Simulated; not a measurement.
# Ta, A15: geometry optimisation

The calculation used DFT, LDA (PW92), plane waves (420 eV) with PAW, scalar-relativistic. The PAW files were generated under PBE, with cores re-solved for the functional.

k-point mesh 5×5×5, Fermi-Dirac smearing 0.1 eV, no spin polarisation. Cell and atoms relax.

Starting structure:

```yaml
crystal:
  lattice:
    - [5.24763, 0.00000, 0.00000]
    - [0.00000, 5.24763, 0.00000]
    - [0.00000, 0.00000, 5.24763]
  atoms:
    - { symbol: Ta, position: [0.00000, 0.00000, 0.00000] }
    - { symbol: Ta, position: [0.50000, 0.50000, 0.50000] }
    - { symbol: Ta, position: [0.25000, 0.00000, 0.50000] }
    - { symbol: Ta, position: [0.75000, 0.00000, 0.50000] }
    - { symbol: Ta, position: [0.50000, 0.25000, 0.00000] }
    - { symbol: Ta, position: [0.50000, 0.75000, 0.00000] }
    - { symbol: Ta, position: [0.00000, 0.50000, 0.25000] }
    - { symbol: Ta, position: [0.00000, 0.50000, 0.75000] }
```

**Question.** What cell does the relaxation end in?

**Answer.** Pm-3n with a = 5.208 Å; 17.66 Å³ per atom against 18.06 at the start (-2.3 %).

**Question.** How much energy does the relaxation gain?

**Answer.** 6.1 meV per atom.

The run behind this (8 atoms in its input) took 22 s of wall time on 2 threads (processor not recorded). The program was a development build.
